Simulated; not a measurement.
input.yaml

```yaml
crystal:
  lattice:
    - [-1.3688438894, 1.3688438894, 1.3688438894]
    - [1.3688438894, -1.3688438894, 1.3688438894]
    - [1.3688438894, 1.3688438894, -1.3688438894]
  atoms:
    - { symbol: Cr, position: [0.0, 0.0, 0.0] }
hamiltonian:
  xc: pbesol
  pseudopotentials:
    kind: paw
    paw:
      Cr: "pseudopotentials/Cr.paw"
basis:
  ecutwfc: 420
  fft_grid_basis: typed
kpoints:
  mp_grid: { grid: [26, 26, 26], shift: [0, 0, 0] }
magnetization:
  spin_polarized: false
scf:
  occupations: { method: fermi_dirac, width: 0.1 }
output:
  stress: true
```

Terminal output

```
Warning: the record states the generating functional pbe (its physics header spells it `PBE`), which answers neither for hamiltonian.xc's functional nor for the pbesol family's — results may be inconsistent (PPs are generated against a specific XC)
Engine: dft, aarch64-unknown-linux-gnu
Pseudopotentials: kind: paw
Pseudopotential: Cr, paw, valence charge 14, recommended cutoff 420 eV (normal) 
Functional definition: PBEsol
  exchange = pbesol_x
  correlation = pbesol_c
Crystal: 1 atoms, lattice volume = 10.259 Å³
Basis set: ecut = 420 eV, 201 PW (Γ)
Bands: 11, of which v1, the nominal top of the filled ones, is band 7 counted from 1 (6 counted from 0)
Symmetry: 48 space group operations
Space group: Im-3m (ITA 229), of the structure as read, at distance tolerance 2.2e-5 Å
k-points: 511 of 17576
Non-local potential: Cr, projectors of the file, l = 0: 3, l = 1: 2, l = 2: 3, l = 3: 1
PAW form: soft (Blöchl's): semilocal exchange-correlation on the pseudo side does not see the compensation charge
PAW frozen core: Cr, regenerated for the run's functional, and the local potential with it (the file was generated under x = pbe(κ = 0.804, μ = 0.2195149727645171), c = pbe(β = 0.06672455060314922))
PAW one-centre angular grid: Cr, 590 points (default); XC on 64 Gauss nodes
Initial density: superposition of atomic densities (neutral atoms: chi_scale 0, normalization atom), corrected by the library's trained network
Initial wavefunctions: pseudopotential atomic-orbital guess
Functional: x = pbesol(κ = 0.804, μ = 0.12345679012345678), c = pbesol(β = 0.046)
SCF iter   1: F=—  HF=-3349.135971 eV  |F-HF|=—  |Δ(HF+E_count)|=         —  Δρ=1.42e-2  dr2=1.14e-2  ethr=1.77e-3  ⟨swp⟩=4.0  Hψ=27953  notcnv=0
SCF iter   2: F=—  HF=-3349.133556 eV  |F-HF|=—  |Δ(HF+E_count)|=   2.41e-3  Δρ=6.66e-3  dr2=2.74e-3  ethr=8.13e-5  ⟨swp⟩=3.0  Hψ=15189  notcnv=0  defer=1
SCF iter   3: F=—  HF=-3349.132700 eV  |F-HF|=—  |Δ(HF+E_count)|=   8.56e-4  Δρ=2.33e-3  dr2=9.68e-5  ethr=1.96e-5  ⟨swp⟩=3.0  Hψ=9781  notcnv=0  defer=1
SCF iter   4: F=—  HF=-3349.132742 eV  |F-HF|=—  |Δ(HF+E_count)|=   4.18e-5  Δρ=1.26e-4  dr2=4.31e-7  ethr=6.91e-7  ⟨swp⟩=1.0  Hψ=5623  notcnv=0  defer=1
iter 5 did not close the SCF: its close was put off for the readings that it lacked (scf_convergence_deferred on its scf_iter line)
SCF iter   5: F=-3349.132742 eV  HF=-3349.132742 eV  |F-HF|=2.28e-8  |Δ(HF+E_count)|=   1.51e-7  Δρ=2.09e-5  dr2=2.95e-8  ethr=3.08e-9  ⟨swp⟩=1.3  Hψ=6267  notcnv=0  defer=1
SCF iter   6: F=-3349.132742 eV  HF=-3349.132742 eV  |F-HF|=1.68e-11  |Δ(HF+E_count)|=   6.48e-9  Δρ=6.33e-7  dr2=2.33e-11  ethr=2.11e-10  ⟨swp⟩=1.6  Hψ=17558  notcnv=0
SCF 1 converged in 6 iterations: F = -3349.132742 eV  dr2 = 2.33e-11
SCF converged after 6 iterations
Free energy (F): -3349.132742 eV
Harris-Foulkes:  -3349.132742 eV  (|F-HF|=1.68e-11)
Internal energy: -3349.110610 eV  (E = F + TS)
E sigma→0 (E₀):  -3349.121676 eV
Entropy (-TS):   -0.022132 eV (-22.132 meV/atom)
Fermi energy:    22.137059 eV
--- Per-component energies (eV) ---
  E_band       = -107.406616
  E_kinetic    = 347.352312
  E_local      = -1071.303129  (includes V_loc(G=0)·N_el)
  E_nonlocal   = 81.123185
  E_hartree    = 477.990997
  E_xc         = -140.595766
  E_vxc        = -180.237211  (∫ρ·V_xc dr)
  E_paw        = -1167.963715  (= ΣΔE_a)
  E_vpaw       = -240.324005  (= ΣTr[D̂ρ^β])
  E_aug_tail   = 0.000412  (compensation charges beyond the density's cutoff)
  E_ewald      = -1875.874906
  E_core_change = 0.160000  (= ΣΔE_core)
  E_smearing   = -0.022132  (= −TS)
  E_closure    = 0.000000  (closes the sum)
  Σ components = -3349.132742   (vs F -3349.132742, Δ=0.00e0)
--- Stress (GPa, compression-positive) ---
       27.882011       0.000000       0.000000
       -0.000000      27.882011       0.000000
       -0.000000      -0.000000      27.882011
  P = ⅓ Tr σ = 27.8820 GPa (278.820 kbar)
```

A run of the PBEsol equation of state behind this needed 1 s on 4 threads (processor not recorded). The program was a development build.
